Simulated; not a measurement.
MgS built on the NiAs prototype at its r2SCAN geometry, run at 4 levels of theory. These are computed values for a spin-unpolarised cell that may be hypothetical; none is a measurement.

The LDA input:
```yaml
crystal:
  lattice:
    - [3.6454348062, 0.0, 0.0]
    - [-1.8227174031, 3.15703915, 0.0]
    - [0.0, 0.0, 6.147356091]
  atoms:
    - { symbol: Mg, position: [0.0, 0.0, 0.0] }
    - { symbol: Mg, position: [0.0, 0.0, 0.5] }
    - { symbol: S, position: [0.3333333333, 0.6666666667, 0.25] }
    - { symbol: S, position: [0.6666666667, 0.3333333333, 0.75] }
kpoints:
  mp_grid: { grid: [12, 12, 4] }
  band_path:
    path:
      - [0.0, 0.0, 0.0]
      - [0.5, 0.0, 0.0]
      - [0.3333333333, 0.3333333333, 0.0]
      - [0.0, 0.0, 0.5]
      - [0.5, 0.0, 0.5]
      - [0.3333333333, 0.3333333333, 0.5]
    npoints: 1
hamiltonian:
  xc: lda
scf:
  occupations: { method: fixed }
  n_extra_bands: 5
output:
  forces: true
  stress: true
  eigenvalues: true
```

Main results, then, where recorded, the levels near the gap in eV from the Fermi energy (columns number the bands from 0), one row a point of the path (Γ, M, K, A, L, H):
```
Crystal: 4 atoms, lattice volume = 70.749 Å³
Symmetry: 24 space group operations
Space group: P63/mmc (ITA 194)
```
```
Basis set: ecut = 420 eV, 1353 PW (Γ)
k-points: 57 of 576
SCF 1 converged in 6 iterations: F = -5548.218769 eV  dr2 = 1.85e-8
Free energy (F): -5548.218769 eV
Fermi energy:    6.157518 eV
--- Stress (GPa, compression-positive) ---
       -3.162621       0.000000       0.000000
        0.000000      -3.162621       0.000000
        0.000000       0.000000      -3.352077
  P = ⅓ Tr σ = -3.2258 GPa (-32.258 kbar)
```
```tsv
band_13	band_14	band_15	band_16	band_17	band_18
-0.238	0.000	0.000	3.304	4.469	6.679
-1.739	-1.604	-0.612	3.881	4.219	4.749
-2.716	-2.155	-2.155	3.190	7.278	7.278
-0.246	-0.246	-0.246	4.627	4.627	7.392
-1.532	-1.166	-1.166	3.807	3.807	5.143
-3.653	-0.895	-0.895	4.822	4.822	5.710
```

With LDA the valence top lies at Γ and the conduction bottom at K, 3.19 eV higher; the smallest vertical gap, at Γ, is 3.30 eV.

r2SCAN. Against the first input these blocks differ (the band path and keys that only write files left aside):
```yaml
hamiltonian:
  xc: r2scan
```

```
Basis set: ecut = 500 eV, 1787 PW (Γ)
k-points: 57 of 576
SCF 1 converged in 6 iterations: F = -5671.026245 eV  dr2 = 1.61e-8
Free energy (F): -5671.026245 eV
Fermi energy:    6.135484 eV
--- Stress (GPa, compression-positive) ---
        0.001205       0.000000       0.000000
        0.000000       0.001205       0.000000
        0.000000       0.000000       0.000751
  P = ⅓ Tr σ = 0.0011 GPa (0.011 kbar)
```
```tsv
band_13	band_14	band_15	band_16	band_17	band_18
-0.256	0.000	0.000	4.438	5.304	7.348
-1.706	-1.627	-0.646	4.601	5.032	5.584
-2.746	-2.173	-2.173	4.074	8.068	8.068
-0.262	-0.262	-0.262	5.561	5.561	8.137
-1.555	-1.190	-1.190	4.657	4.657	5.830
-3.662	-0.940	-0.940	5.597	5.597	6.629
```

The r2SCAN gap is indirect, 4.07 eV (Γ to K), below the direct gap of 4.44 eV at Γ. The mean stress is close to zero (0.00 GPa).

HSE06. Against the first input these blocks differ (the band path and keys that only write files left aside):
```yaml
kpoints:
  mp_grid: { grid: [6, 6, 4] }
hamiltonian:
  xc: hse06
```

```
Basis set: ecut = 420 eV, 1353 PW (Γ)
k-points: 21 of 144
SCF 1 stopped early in 2 iterations: F = -5657.377991 eV  dr2 = 3.75e-5
Exchange kernel: α = 0.2500, screened, ω = 0.2079 Å⁻¹, Wigner–Seitz truncation, v(0) = 1046.3576 eV·Å³, q-mesh 6×6×4
SCF 2 stopped early in 6 iterations: F = -5659.426263 eV  dr2 = 1.69e-6
hybrid outer 1: dexx = +5.193e-3 eV, tail = 4.97e-5 eV
SCF 3 converged in 4 iterations: F = -5659.426159 eV  dr2 = 3.40e-9
hybrid outer 2: dexx = +1.579e-7 eV, tail = 2.28e-8 eV, Δε = 2.19e-3 eV
Free energy (F): -5659.426159 eV
Fermi energy:    5.699115 eV
--- Stress (GPa, compression-positive) ---
       -0.337490       0.000000       0.000000
        0.000000      -0.337490       0.000000
        0.000000       0.000000      -0.389999
  P = ⅓ Tr σ = -0.3550 GPa (-3.550 kbar)
```
```tsv
band_13	band_14	band_15	band_16	band_17	band_18
-0.242	0.000	0.000	4.652	5.688	7.916
-1.786	-1.734	-0.668	5.042	5.480	5.992
-2.933	-2.291	-2.291	4.464	8.646	8.646
-0.269	-0.269	-0.269	5.920	5.920	8.740
-1.628	-1.258	-1.258	5.055	5.055	6.332
-3.920	-0.960	-0.960	6.050	6.050	7.120
```

HSE06 gives an indirect gap of 4.46 eV, from Γ to K; the least direct gap is 4.65 eV at Γ. The mean stress, -0.4 GPa, is small, and the program warns that its thresholds are loose for a hybrid's stress.

Q: In the first input these blocks are replaced (the band path and keys that only write files left aside):
```yaml
crystal:
  # lattice and atoms as above
  host: atoms
kpoints:
  mp_grid: { grid: [6, 6, 4] }
hamiltonian:
  xc:
    exchange: pbe
    correlation: pbe
    exx: { coeff: inverse_dielectric }
```
What comes out?

A:
```
ε∞ on k-mesh 6×6×4 of a primitive cell: xx 5.4363, yy 5.4363, zz 5.4651; 3/Tr ε∞, of that cell with its empty space = 0.18362485665354625
Basis set: ecut = 420 eV, 1353 PW (Γ)
k-points: 21 of 144
SCF 1 stopped early in 2 iterations: F = -5657.379930 eV  dr2 = 3.72e-5
SCF 2 stopped early in 6 iterations: F = -5659.397770 eV  dr2 = 1.08e-6
hybrid outer 1: dexx = +3.265e-3 eV, tail = 2.33e-5 eV
SCF 3 converged in 3 iterations: F = -5659.397758 eV  dr2 = 2.13e-9
hybrid outer 2: dexx = +6.938e-8 eV, tail = 1.09e-8 eV, Δε = 1.71e-3 eV
Free energy (F): -5659.397758 eV
Fermi energy:    5.608867 eV
--- Stress (GPa, compression-positive) ---
        0.072489       0.000000       0.000000
        0.000000       0.072489       0.000000
        0.000000       0.000000       0.050127
  P = ⅓ Tr σ = 0.0650 GPa (0.650 kbar)
```
```tsv
band_13	band_14	band_15	band_16	band_17	band_18
-0.241	0.000	0.000	4.859	5.927	8.155
-1.781	-1.708	-0.657	5.299	5.732	6.232
-2.894	-2.270	-2.270	4.713	8.871	8.871
-0.266	-0.266	-0.266	6.145	6.145	8.968
-1.609	-1.241	-1.241	5.301	5.301	6.584
-3.877	-0.947	-0.947	6.297	6.297	7.349
```
The DDH-PBE0 gap is indirect, 4.71 eV (Γ to K), below the direct gap of 4.86 eV at Γ. The mean stress, +0.1 GPa, is small, and the program warns that its thresholds are loose for a hybrid's stress.

Small level splittings and stresses of the hybrids carry the error of their coarser meshes.

Totals of different functionals can't be compared.

Run times: 8 timed runs behind this (inputs of 4 atoms) took 1.3 to 48 s of wall time each (median 7.1 s), on 2 threads of Intel Xeon 6975P-C (Granite Rapids). Of these: LDA single point, 1.3 s; PBE band structure, 1.8 s; r2SCAN single point, 2.8 s; PBE relaxation, 5.3 s; r2SCAN relaxation, 8.9 s; HSE06 single point, 33 s. Launch command: `dft run input.yaml --threads 2 --pin off --max-ram 2211MiB --backend cpu --events-out ev --progress --plain --runs-dir out`. The times give a sense of scale, and aren't a controlled comparison. The machines were shared with other jobs. The program was a development build.
